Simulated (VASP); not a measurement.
A run of VASP 6.6.1 is set up as follows.

File INCAR:

```
SYSTEM = VN
PREC = Accurate ; ENCUT = 520
EDIFF = 1E-6 ; ISMEAR = 1
SIGMA = 0.1 ; LREAL = .FALSE.
LASPH = .TRUE. ; NELM = 120
ALGO = Fast ; ISIF = 2
LWAVE = .FALSE. ; LCHARG = .FALSE.
LDIPOL = .TRUE. ; IDIPOL = 3
DIPOL = 0.5 0.5 0.500 ; GGA = PE
IBRION = 2 ; NSW = 90
EDIFFG = -0.02 ; KPAR = 2
```

The input KPOINTS:

```
regular mesh
0
G
  11 11 1
  0 0 0
```

POSCAR

```
VN
1.0
    2.9124880100      0.0000000000      0.0000000000
    0.0000000000      2.9124880100      0.0000000000
    0.0000000000      0.0000000000     26.0333183600
V N
4 4
Selective dynamics
Direct
    0.0000000000      0.0000000000      0.3813382200  F F F
    0.5000000000      0.5000000000      0.4604460700  T T T
    0.0000000000      0.0000000000      0.5395539300  T T T
    0.5000000000      0.5000000000      0.6186617800  T T T
    0.5000000000      0.5000000000      0.3813382200  F F F
    0.0000000000      0.0000000000      0.4604460700  T T T
    0.5000000000      0.5000000000      0.5395539300  T T T
    0.0000000000      0.0000000000      0.6186617800  T T T
```

Potentials or basis: VASP PAW PBE potentials, release 64 (V_sv, N).

Run with:

```console
$ cat potpaw_PBE.64/V_sv/POTCAR potpaw_PBE.64/N/POTCAR > POTCAR
$ mpirun -np 2 vasp_std > vasp.out
```

(1) What does it give for the band gap on the k mesh?

(2) Estimate the energy gained by relaxing.

## Answers

(1) none (metal or under the smearing width).

(2) 47.0 meV/atom.

Caveat: the run has no spin polarisation.

Time and hardware: the PBE relaxation behind this (8 atoms in its input) took 17 min of wall time on 2 MPI ranks of Intel Xeon 6975P-C (Granite Rapids). The host was shared, so the time is rough.
